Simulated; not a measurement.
**Every step of a relaxation of GaP (wurtzite type)**

DFT, PBE, PAW with the program's default frozen-core files, scalar-relativistic; a Γ-centred 10×10×5 k mesh, Fermi–Dirac smearing of 0.1 eV, no spin polarisation. The run relaxes cell and atoms at a target pressure of 7.5 GPa.

Command: `dft run input.yaml --threads 1 --pin off --max-ram 3584MiB --backend cpu --events-out ev --progress --plain --runs-dir out` It took 39 s on 1 thread of Arm Neoverse V2, with other jobs on the host, peak memory 0.34 GiB.

```yaml
crystal:
  lattice:
    - [3.7564095942, 0.0, 0.0]
    - [-1.8782047971, 3.2531461356, 0.0]
    - [0.0, 0.0, 6.1229476385]
  atoms:
    - { symbol: Ga, position: [0.3333333333, 0.6666666667, 0.0] }
    - { symbol: Ga, position: [0.6666666667, 0.3333333333, 0.5] }
    - { symbol: P, position: [0.3333333333, 0.6666666667, 0.376] }
    - { symbol: P, position: [0.6666666667, 0.3333333333, 0.876] }
kpoints:
  mp_grid: { grid: [10, 10, 5] }
scf:
  occupations: { method: fermi_dirac, width: 0.1 }
hamiltonian:
  xc: pbe
  pseudopotentials: { kind: paw }
output:
  forces: true
  stress: true
  eigenvalues: true
relax:
  f_tol: 0.005
  max_steps: 40
  cell: { p_target: 7.5, stress_tol: 0.03 }
```

Each step lists its enthalpy F + pV a cell above the last geometry, the pressure, the cell vectors (Å), and Cartesian positions (Å) with forces (eV/Å).

The first step:

```
step 1  dH = 24.12 meV  P = 10.70 GPa
  cell 3.7564 0.0000 0.0000  -1.8782 3.2531 0.0000  0.0000 0.0000 6.1229
  Ga 0.0000 2.1688 0.0000   0.0000 0.0000 0.0440
  Ga 1.8782 1.0844 3.0615   0.0000 0.0000 0.0440
  P 0.0000 2.1688 2.3022   0.0000 0.0000 -0.0440
  P 1.8782 1.0844 5.3637   0.0000 0.0000 -0.0440
```

Where does the relaxation end, and by which steps?

After 4 geometries, with conventional a, b, c = 3.775, 3.775, 6.231 Å, at 19.225 Å³/atom (+2.78 % against the start) in space group P6_3mc, with a shortest distance of 2.318 Å. The further steps:
```
step 2  dH = 1.17 meV  P = 8.10 GPa
  cell 3.7625 0.0000 0.0000  -1.8813 3.2584 0.0000  0.0000 0.0000 6.2378
  Ga 0.0000 2.1723 0.0113   0.0000 0.0000 -0.0190
  Ga 1.8813 1.0861 3.1303   0.0000 0.0000 -0.0190
  P 0.0000 2.1723 2.3341   0.0000 0.0000 0.0190
  P 1.8813 1.0861 5.4530   0.0000 0.0000 0.0190
step 3  dH = 0.01 meV  P = 7.52 GPa
  cell 3.7751 0.0000 0.0000  -1.8876 3.2694 0.0000  0.0000 0.0000 6.2301
  Ga 0.0000 2.1796 0.0085   0.0000 0.0000 -0.0102
  Ga 1.8876 1.0898 3.1236   0.0000 0.0000 -0.0102
  P 0.0000 2.1796 2.3340   0.0000 0.0000 0.0102
  P 1.8876 1.0898 5.4490   0.0000 0.0000 0.0102
step 4  dH = 0.00 meV  P = 7.51 GPa
  cell 3.7750 0.0000 0.0000  -1.8875 3.2692 0.0000  0.0000 0.0000 6.2312
  Ga 0.0000 2.1795 0.0081   0.0000 0.0000 0.0032
  Ga 1.8875 1.0897 3.1237   0.0000 0.0000 0.0032
  P 0.0000 2.1795 2.3349   0.0000 0.0000 -0.0032
  P 1.8875 1.0897 5.4505   0.0000 0.0000 -0.0032
step 5  dH = -0.67 meV  P = 7.51 GPa  (same geometry on a basis chosen anew; earlier energies don't compare to the last digit)
  cell 3.7750 0.0000 0.0000  -1.8875 3.2692 0.0000  0.0000 0.0000 6.2312
  Ga 0.0000 2.1795 0.0081   0.0000 0.0000 0.0033
  Ga 1.8875 1.0897 3.1237   0.0000 0.0000 0.0033
  P 0.0000 2.1795 2.3349   0.0000 0.0000 -0.0033
  P 1.8875 1.0897 5.4505   0.0000 0.0000 -0.0033
```
